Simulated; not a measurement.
CaIO₂: input and output

The input, for the program (plane waves, PAW):

```yaml
crystal:
  lattice:
    - [3.262209, 1.898052, 0.0]
    - [3.262209, -1.898052, 0.0]
    - [0.14209, 0.0, -6.460174]
  atoms:
    - { symbol: Ca, position: [0.0, 0.0, 0.0] }
    - { symbol: I, position: [0.5, 0.5, 0.5] }
    - { symbol: O, position: [0.3343, 0.3343, 0.2067] }
    - { symbol: O, position: [0.6657, 0.6657, 0.7933] }
  symmetry: { tolerance: 0.0003 }
kpoints:
  mp_grid: { grid: [9, 9, 5], shift: [0, 0, 0] }
  band_path:
    path:
      - [0.0, 0.0, 0.0]
      - [0.33467256, -0.33467256, 0.0]
      - [-0.33467256, -0.66532744, 0.0]
      - [-0.5, -0.5, 0.0]
      - [0.0, 0.0, 0.0]
      - [-0.5, -0.5, -0.5]
      - [-0.3327926, -0.6672074, -0.5]
      - [0.3327926, -0.3327926, -0.5]
      - [0.0, 0.0, -0.5]
      - [0.0, 0.0, 0.0]
      - [0.0, -0.5, -0.5]
    npoints: 6
magnetization:
  spin_polarized: false
scf:
  occupations: { method: fermi_dirac, width: 0.0422 }
  lower_state_search: "off"
  max_iter: 200
hamiltonian:
  pseudopotentials: { kind: paw }
  xc: r2scan
basis:
  ecutwfc: 500
  fft_grid_basis: typed
output:
  forces: true
  stress: true
  eigenvalues: true
  bader: true
  populations: true
  elf: true
  write_potential: true
  volumetric_format: npy
  dos:
    e_range: [-12, 8]
    de: 0.05
    projected: { site_lists: { Ca: [Ca], I: [I], O: [O] } }
checkpoint:
  read: saved_state
```

The saved state is an earlier solution for the same cell, perhaps on another mesh. 

Output (shortened):

```
SCF iter   1: F=-10487.2118 eV  Δρ=3.29e-3  dr2=7.88e-3  dr2_τ=8.14e-4
SCF iter   2: F=-10487.2158 eV  Δρ=1.26e-3  dr2=1.09e-3  dr2_τ=7.48e-5
SCF iter   3: F=-10487.2155 eV  Δρ=7.34e-4  dr2=7.44e-4  dr2_τ=6.86e-6
SCF iter   4: F=-10487.2158 eV  Δρ=5.05e-4  dr2=2.78e-4  dr2_τ=3.62e-6
SCF iter   5: F=-10487.2160 eV  Δρ=1.59e-4  dr2=4.30e-5  dr2_τ=6.83e-7
SCF iter   6: F=-10487.2160 eV  Δρ=2.68e-5  dr2=8.69e-7  dr2_τ=4.20e-8
SCF iter   7: F=-10487.2160 eV  Δρ=1.06e-5  dr2=8.92e-8  dr2_τ=1.46e-8
Free energy (F): -10487.2160 eV
Harris-Foulkes:  -10487.2160 eV  (|F-HF|=3.61e-8)
Internal energy: -10487.1887 eV  (E = F + TS)
E sigma→0 (E₀):  -10487.2023 eV
Entropy (-TS):   -0.0273 eV (-6.833 meV/atom)
Fermi energy:    5.9034 eV
--- Per-component energies (eV) ---
  E_band       = -567.3662
  E_kinetic    = 809.8099
  E_local      = -3216.3594  (includes V_loc(G=0)·N_el)
  E_nonlocal   = 64.0675
  E_hartree    = 1418.7406
  E_xc         = -402.4600
  E_vxc        = -543.4158  (∫ρ·V_xc dr)
  E_paw        = -6016.6864  (= ΣΔE_a)
  E_vpaw       = -553.2429  (= ΣTr[D̂ρ^β])
  E_aug_tail   = 0.0018  (compensation charges beyond the density's cutoff)
  E_vtau       = 34.2942  (kinetic-family band-sum trace: ∫τ·v_τ [+ j·A + Jᵃ·Aᵃ] dr)
  E_ewald      = -3144.0911
  E_core_change = -0.2115  (= ΣΔE_core)
  E_smearing   = -0.0273  (= −TS)
--- Stress (GPa, compression-positive) ---
       -7.5956       0.0000       7.0284
        0.0000      -8.0539       0.0000
        7.0284       0.0000     -14.8955
  P = ⅓ Tr σ = -10.1816 GPa (-101.816 kbar)
--- Löwdin populations: 4 sites ---
  site symbol       q [e]
     0     Ca      8.3313
     1      I     16.2408
     2      O      7.0333
     3      O      7.0333
  spilling = 0.0093 (of n_electrons = 39.0000)
--- Bader charges: 4 sites ---
  site symbol  charge [e]  shift [e]
     0     Ca      1.6355     0.0000
     1      I      0.7697     0.0008
     2      O     -1.2026     0.0004
     3      O     -1.2026     0.0004
```

Origin: a known structure type with other elements, at an estimated volume, so it need not be a known compound. Caveats: many states at the Fermi level without spin polarisation, so a magnetic state may lie lower.

The run behind this (4 atoms in its input) took 37 s of wall time on one thread (processor not recorded). The program was a development build.
